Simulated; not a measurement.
Method: DFT PBE, scalar-relativistic, plane waves, PAW. All cells share a 420 eV cutoff and Γ-centred k meshes spaced about 0.3 Å⁻¹ or finer (0.25 for metals, 2π included). No spin polarisation.

Temperature and zero-point effects are left out.

Two relaxed structures of Cd₂TeO:

A. Space group P-4m2 (No. 115), tetragonal, a = 4.192 Å, c = 5.665 Å. Cd has 2 O at 2.31 Å and 2 Te at 2.81 Å; Te has 4 Cd at 2.81 Å; around O lie 4 Cd at 2.31 Å.

B. Space group I-42d (No. 122), tetragonal, a = 5.884 Å, c = 11.357 Å. Cd is surrounded by 2 O at 2.25 Å and 2 Te at 2.86 Å; Te has 4 Cd at 2.86 Å; O has 4 Cd at 2.25 Å.

**Question.** Which is lower in energy, and by how much?

**Answer.** B is lower, by 92 meV/atom. A has space group P-4m2 (No. 115), 24.9 Å³/atom and no gap on its mesh; B has space group I-42d (No. 122), 24.6 Å³/atom and no gap. Both come from trial cells of a structure search, whose lowest cell (Pna2_1, 24.5 Å³/atom) lies 25 meV/atom below the lower of the two.

These runs have no spin–orbit coupling, which can matter for Te. The zero gap of P-4m2, I-42d may come from the functional, which often closes small gaps. With atoms moved at random, B came back. A had no clear such test and can be a saddle point. Some structure types and database cells were kept out of the candidates from the start, so a known form may be missing.

Run times: 3 of the runs behind this (PBE cell relaxation; inputs of 4 to 16 atoms) took 81 s to 9.1 min of wall time each, on one thread of Intel Xeon at 2.7 GHz. Launch command: `dft run input.yaml --threads 1 --pin off --max-ram 2560MiB --backend cpu --events-out ev --progress --plain --runs-dir out`. The hosts were shared, so the times are rough. The program was a development build.
